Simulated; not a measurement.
# Two states of EuIO

```xyz
6
Lattice="4.0484 0.0200 -0.0719 0.0200 3.8428 0.0310 -0.1653 0.0713 9.1018" Properties=species:S:1:pos:R:3 pbc="T T T"
I     0.1453    1.8829    0.9875
Eu    1.8419    3.8233    8.1094
O     0.1247    0.0523    0.0684
O     1.9982    2.0216    0.0699
Eu    3.9205    2.0998    6.1865
I     2.0009    3.8418    2.9143
```

Method: PBE; PAW, plane waves to 420 eV, 5×5×2 Γ-centred mesh, methfessel-paxton occupations (width 0.0204 eV), atoms fixed.

State A: Eu2 up, Eu5 up (collinear spin). State B: Eu2 up, Eu5 down (collinear spin).

Question: Which state is lower, and how do they differ?

Answer: State A is lower by 27.9 meV an atom at zero smearing.

| state | free energy (meV/atom) | largest moment in a small sphere (μB) | net moment (μB/cell) | gap on mesh (eV) | pressure (GPa) | largest force (eV/Å) |
| --- | --- | --- | --- | --- | --- | --- |
| A | 0.0 | 7.11 | 14.80 | metal | 16.8 | 3.75 |
| B | 27.9 | 6.94 | 0.64 | metal | 16.5 | 3.75 |

Origin: a cell with a point defect, so it need not be a known compound. Caveats: semilocal functionals often miss the gap of such magnets; the k mesh is coarse if the cell is a metal; atoms or cell far from equilibrium; f shells without a U or exact exchange are poorly placed.

Of two timed runs behind this (inputs of 6 atoms), the shorter took 4.2 min of wall time and the longer 4.4 min, on one thread (processor not recorded). The program was a development build.
